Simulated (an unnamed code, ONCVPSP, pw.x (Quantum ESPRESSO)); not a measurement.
thorium (Th): does the ONCV potential hold in the solid?

* Element: Th
* Generator: ONCVPSP 4.0.1.1 (patched build)
* Type: optimised norm-conserving Vanderbilt (ONCV)
* Functional: PBE
* Relativity: scalar-relativistic
* Frozen core: [Xe] 4f14 5d10
* Valence charge: 12
* Reference configuration: 6s2 6p6 6d2 7s2
* Partial waves: 6s+7s: rc 2.55 bohr, ncon 4, nbas 9, qcut 4.8 1/bohr, 2 projectors; 6p: rc 2.20 bohr, ncon 4, nbas 7, qcut 3.1 1/bohr, 2 projectors, debl 3.1 Ha; 6d: rc 2.70 bohr, ncon 4, nbas 7, qcut 4.1 1/bohr, 3 projectors, debl 1.6 Ha; f scattering state at 0.06 Ha: rc 2.75 bohr, ncon 3, nbas 8, qcut 4.4 1/bohr, 2 projectors, debl 1.8 Ha
* Local potential: polynomial inside 2.00 bohr (lpopt 5, dvloc0 4 Ha)
* Core correction: Teter function, fcfact 5, rcfact 1.3

In the f channel the program set the typed energies aside and used -0.140, 1.660 Ha.

Crystal test: fcc Th in pw.x 7.5, no spin, 11³ k-points, Fermi–Dirac smearing 0.01 Ry, cutoffs 75/300 Ry. The reference is all-electron LAPW (unnamed code) with the same functional, mesh and smearing; V0 and B0 come from Birch–Murnaghan fits to the pressures at five volumes. Errors are pseudo minus all-electron; Δ is the rms difference of the E(V) curves that follow from these fits, minima aligned, over ±6 % about the mean V0. Mesh and smearing are coarse, so the numbers serve the comparison and aren't converged zero-temperature values; the lattice is a test structure that the element need not adopt.

```csv
V (Å³/atom),P all-electron (GPa),P pseudo (GPa)
31.235,1.76,0.93
32.057,0.30,-0.43
32.879,-1.02,-1.66
33.701,-2.21,-2.78
34.523,-3.29,-3.80
```

All-electron: a0 = 5.052 Å (V0 = 32.24 Å³/atom), B0 = 53.1 GPa.

Pseudopotential: mean pressure error (GPa): -0.65; a0 (Å): 5.029; a0 error (%): -0.47; B0 error (%): -3.0; Δ (meV/atom): 5.2.

Question: At the middle volume, how do free energy and pressure move when the wave cutoff is lowered (ecutrho kept at four times it)?

Answer:

```csv
cutoff (Ry),shift of F (meV/atom),shift of P (GPa)
34,+347.4,-0.09
45,+268.1,-2.35
60,+30.0,-1.01
```

Input at the middle volume:

```
&control
  calculation='scf', prefix='x', pseudo_dir='./', outdir='./tmp', tstress=.true., disk_io='low'
/
&system
  ibrav=0, nat=1, ntyp=1, ecutwfc=75, ecutrho=300, nbnd=14,
  occupations='smearing', smearing='fd', degauss=0.01
/
&electrons
  conv_thr=1e-09, mixing_beta=0.4, electron_maxstep=70
/
ATOMIC_SPECIES
Th 1.0 Th.UPF
CELL_PARAMETERS angstrom
  0.00000000 2.54270631 2.54270631
  2.54270631 0.00000000 2.54270631
  2.54270631 2.54270631 0.00000000
ATOMIC_POSITIONS crystal
Th 0.0000 0.0000 0.0000
K_POINTS automatic
11 11 11 0 0 0
```

```bash
pw.x < Th.scf.in > Th.scf.out
```

Lines of the output:

```
Message from routine setup:
     using ibrav=0 with symmetry is DISCOURAGED, use correct ibrav instead
     lattice parameter (alat)  =       6.7953  a.u.
     unit-cell volume          =     221.8785 (a.u.)^3
     number of electrons       =        12.00
     number of Kohn-Sham states=           14
     kinetic-energy cutoff     =      75.0000  Ry
     charge density cutoff     =     300.0000  Ry
     scf convergence threshold =      1.0E-09
     Exchange-correlation= PBE
     number of k points=    56  Fermi-Dirac smearing, width (Ry)=  0.0100
     iteration #  1     ecut=    75.00 Ry     beta= 0.40
     total energy              =     -79.29174794 Ry
     estimated scf accuracy    <       0.00286086 Ry
     iteration #  2     ecut=    75.00 Ry     beta= 0.40
     total energy              =     -79.29197895 Ry
     estimated scf accuracy    <       0.00082173 Ry
     iteration #  3     ecut=    75.00 Ry     beta= 0.40
     total energy              =     -79.29206443 Ry
     estimated scf accuracy    <       0.00006745 Ry
     iteration #  4     ecut=    75.00 Ry     beta= 0.40
     c_bands:  1 eigenvalues not converged
     total energy              =     -79.29207037 Ry
     estimated scf accuracy    <       0.00000158 Ry
     iteration #  5     ecut=    75.00 Ry     beta= 0.40
     total energy              =     -79.29207055 Ry
     estimated scf accuracy    <       0.00000050 Ry
     iteration #  6     ecut=    75.00 Ry     beta= 0.40
     total energy              =     -79.29207067 Ry
     estimated scf accuracy    <          7.2E-09 Ry
     iteration #  7     ecut=    75.00 Ry     beta= 0.40
     the Fermi energy is    15.2232 ev
!    total energy              =     -79.29207067 Ry
     estimated scf accuracy    <          3.9E-10 Ry
     smearing contrib. (-TS)   =      -0.00706661 Ry
     The total energy is F=E-TS. E is the sum of the following terms:
     one-electron contribution =       0.91092424 Ry
     hartree contribution      =       6.08668837 Ry
     xc contribution           =     -17.58151459 Ry
     ewald contribution        =     -68.70110209 Ry
     convergence has been achieved in   7 iterations
          total   stress  (Ry/bohr**3)                   (kbar)     P=      -16.60
```

The run at the middle volume (56 k-points, 7 iterations) took about 55 s on one core of a shared host (Neoverse-N1, 64 threads, 124 GiB, load 60).
